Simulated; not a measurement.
Level of theory: DFT PBE, scalar-relativistic, plane waves, PAW. Settings: cutoff 420 eV, Γ-centred meshes spaced at most about 0.3 Å⁻¹, and about 0.25 Å⁻¹ or finer for metals (2π included), Gaussian smearing. No spin polarisation.

All energies are static (0 K, no zero-point motion).

Question: Order these relaxed structures of SnBi₃O by energy, lowest first, with the energy over the lowest of them.
A.

Space group Pm-3m (No. 221). a = 5.055 Å, b = 5.055 Å, c = 5.055 Å, α = 90.00°, β = 90.00°, γ = 90.00°
| atom | site | symmetry | x | y | z |
| --- | --- | --- | --- | --- | --- |
| Sn | 1a | m-3m | 0.0000 | 0.0000 | 0.0000 |
| Bi | 3c | 4/mm.m | 0.5000 | 0.5000 | 0.0000 |
| O | 1b | m-3m | 0.5000 | 0.5000 | 0.5000 |

B.

Space group P4mm (No. 99). a = 5.038 Å, b = 5.038 Å, c = 8.323 Å, α = 90.00°, β = 90.00°, γ = 90.00°
```
atom  site  symmetry       x       y       z
  Sn    1b       4mm  0.5000  0.5000  0.1130
  Bi    2c      2mm. 0.5000  0.0000  0.8647
  Bi    1b       4mm  0.5000  0.5000  0.6112
   O    1b       4mm  0.5000  0.5000  0.3510
```

C.

Space group P4/mmm (No. 123). a = 6.159 Å, b = 6.159 Å, c = 4.183 Å, α = 90.00°, β = 90.00°, γ = 90.00°
```csv
atom,site,symmetry,x,y,z
Sn,1a,4/mmm,0.0000,0.0000,0.0000
Bi,2e,mmm.,0.0000,0.5000,0.5000
Bi,1d,4/mmm,0.5000,0.5000,0.5000
O,1c,4/mmm,0.5000,0.5000,0.0000
```

Answer: A (0 meV/atom), B (22 meV/atom), C (305 meV/atom). Forms: A antiperovskite type, Pm-3m; B P4mm; C P4/mmm. Counting Bi or Sn atoms around O (for each partner element, those within 1.25 times its shortest distance or 1.15 times the sum of covalent radii, where it is the nearest in units of that sum or under 1.3; the shortest distance is added where it is long for a bond): A has O 6 from 2.5 Å; B has O 2; C has O 2. All come from invented guesses.

The k mesh leaves some 4 meV/atom of noise in the energy of each metallic cell. Spin–orbit coupling, which can matter for Bi, is left out. Cells relaxed within their symmetry can be saddle points. Some types were kept out of the candidates beforehand, so the set may lack a known form.
